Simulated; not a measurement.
Computed with an electronic-structure code, DFT PBE, scalar-relativistic, plane waves, PAW. Settings: cutoff 420 eV, Γ-centred meshes spaced at most about 0.3 Å⁻¹, and about 0.25 Å⁻¹ or finer for metals (2π included), Gaussian smearing. No spin polarisation.

Each guess is relaxed in cell and atoms at zero pressure, on a coarse mesh first where it starts far from rest and then on a converged one. The steps can't lower the symmetry of the start, but it can rise. Energies are static (0 K, no zero-point motion).

Two unrelaxed guesses for Mg2SiN2:

A.

```cif
data_structure
_symmetry_space_group_name_H-M 'I4/mmm'
_symmetry_Int_Tables_number 139
_cell_length_a 3.6793
_cell_length_b 3.6793
_cell_length_c 9.9454
_cell_angle_alpha 90.000
_cell_angle_beta 90.000
_cell_angle_gamma 90.000
_cell_volume 134.63
loop_
_atom_site_label
_atom_site_type_symbol
_atom_site_symmetry_multiplicity
_atom_site_Wyckoff_symbol
_atom_site_fract_x
_atom_site_fract_y
_atom_site_fract_z
_atom_site_occupancy
Mg1 Mg 4 d 0.00000 0.50000 0.25000 1
Si1 Si 2 a 0.00000 0.00000 0.00000 1
N1 N 4 e 0.50000 0.50000 0.11703 1
```

B.

```cif
data_structure
_symmetry_space_group_name_H-M 'I4/mmm'
_symmetry_Int_Tables_number 139
_cell_length_a 3.3712
_cell_length_b 3.3712
_cell_length_c 11.2087
_cell_angle_alpha 90.000
_cell_angle_beta 90.000
_cell_angle_gamma 90.000
_cell_volume 127.39
loop_
_atom_site_label
_atom_site_type_symbol
_atom_site_symmetry_multiplicity
_atom_site_Wyckoff_symbol
_atom_site_fract_x
_atom_site_fract_y
_atom_site_fract_z
_atom_site_occupancy
Mg1 Mg 4 d 0.00000 0.50000 0.25000 1
Si1 Si 2 b 0.50000 0.50000 0.00000 1
N1 N 4 e 0.00000 0.00000 0.15000 1
```

Question: Where do they end, and which end is lower?

Answer: Both fall into one structure. A: I4/mmm at 13.5 Å³/atom → I4/mmm at 13.6 Å³/atom; B: I4/mmm at 12.7 Å³/atom → I4/mmm at 13.6 Å³/atom. Conventional cell: a = 3.764 Å, c = 9.612 Å. Mg is surrounded by 4 N at 2.08 Å, 4 Mg at 2.66 Å and 4 Si at 3.05 Å; Si is surrounded by 8 Mg at 3.05 Å, 8 N at 3.06 Å and 2 N at 3.29 Å; around N lie 4 Mg at 2.08 Å, 5 N at 3.04–3.19 Å, 4 Si at 3.06 Å and 1 Si at 3.29 Å.

```
Mg Si N
1.0
    -1.88214    1.88214    4.80601
     1.88214   -1.88214    4.80601
     1.88214    1.88214   -4.80601
Mg Si N
2 1 2
Direct
  0.75000 0.25000 0.50000
  0.25000 0.75000 0.50000
  0.00000 0.00000 0.00000
  0.65809 0.65809 0.00000
  0.34192 0.34192 0.00000
```

Ends held by symmetry can be saddle points. This end isn't the lowest form computed: that has space group P-3m1 (No. 164) and lies 1.04 eV/atom below it. Even the lowest of the cells shown lies +0.50 eV/atom against the elements. Some structure types and database cells were kept out of the candidates from the start, so a known form may be missing.
